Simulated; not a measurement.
This run works on a generated trial structure, not on a known crystal.

Input and command of a plane-wave DFT calculation:

```yaml
crystal:
  lattice:
    - [4.23266494, 0.0, 0.0]
    - [0.0, 4.23266494, 0.0]
    - [0.0, 0.0, 5.98589217]
  atoms:
    - { symbol: Al, position: [0.5, 0.0, 0.75] }
    - { symbol: Al, position: [0.5, 0.0, 0.25] }
    - { symbol: Al, position: [0.0, 0.5, 0.75] }
    - { symbol: Al, position: [0.0, 0.5, 0.25] }
    - { symbol: Co, position: [0.0, 0.0, 0.5], spin: 3.0 }
    - { symbol: Co, position: [0.5, 0.5, 0.5], spin: 3.0 }
    - { symbol: Co, position: [0.5, 0.5, 0.0], spin: 3.0 }
    - { symbol: Ru, position: [0.0, 0.0, 0.0] }
basis:
  ecutwfc: 420
kpoints:
  mp_grid: { grid: [4, 4, 4] }
hamiltonian:
  xc: pbe
scf:
  occupations: { method: gaussian, width: 0.1 }
  lower_state_search: "off"
output:
  forces: true
  stress: true
  eigenvalues: true
  populations: true
magnetization:
  spin_polarized: true
relax:
  adjacent_minimum: "off"
  f_tol: 0.04
  max_steps: 70
  cell: { stress_tol: 0.4 }
```

```bash
dft run input.yaml --threads 1 --pin off --max-ram 2560MiB --backend cpu --events-out ev --progress --plain --runs-dir out
```

Processor: Intel(R) Xeon(R) Processor @ 2.50GHz (Skylake/Cascade Lake), 1 thread, on a host shared with other jobs.

Question: How long does it run, and how much memory does it take?

Answer: About 3.1 min, peak memory 0.54 GiB. It solves 53 bands at 18 k points (after reduction by symmetry) with about 1891 plane waves (on the last cell), in 83 SCF iterations over 4 ionic steps.
